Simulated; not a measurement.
**YCl3: reading a single point**

```
Y Cl
1.0
     6.58423   -0.03281    0.04197
    -3.32053    5.80176    0.04251
    -3.26533    2.00820    5.82151
Y Cl
2 6
Cartesian
  3.1937 5.6839 0.1302
  0.0340 3.9277 2.9550
  -2.0449 4.3024 1.5775
  0.7499 2.1162 1.5280
  1.2048 5.4411 1.6543
  1.9933 3.4520 4.5402
  -0.6113 5.7494 4.5175
  -1.2109 2.3256 4.3166
```

Method: LDA, no spin polarisation; PAW, plane waves to 420 eV, 4×4×3 (shifted by 0, 0, 0.5 steps) mesh, fermi-dirac occupations (width 0.1 eV), atoms fixed.

**Formation energy.** -2.33 eV an atom against the elements' usual phases (free molecules for gases, crystals otherwise, with no correction for O₂ or N₂), so it is bound against them; other compounds may still compete. Relaxing would lower it.
**Contacts.** Y–Cl at 2.31 Å: least valence density 0.61 e/Å³ and ELF 0.27 there. Both are smooth PAW fields, read partly inside the augmentation spheres.
**Stress.** The pressure is 7.1 GPa (compression positive), so with the atoms held at these fractions the cell would first expand; the forces are large, so a full relaxation may end otherwise. The principal stresses 4.7, 6.4, 10.3 GPa differ, so its shape would change too.
**Band edges.** Within 0.7 eV of the edges, the states project mainly on Cl p (97 %) below the gap and on Y d (86 %) above it.
**Electronic structure.** The gap on the k mesh is 4.29 eV; the mesh may miss the band edges, so the true gap of this level can be smaller.

Origin: a known structure type with other elements, at an estimated volume, so it need not be a known compound. Caveats: an odd or shifted mesh can miss the band edges, so this level's true gap may be smaller; atoms or cell far from equilibrium.

Time and hardware: the run behind this (8 atoms in its input) took 10 s of wall time on one thread (processor not recorded). The program was a development build.
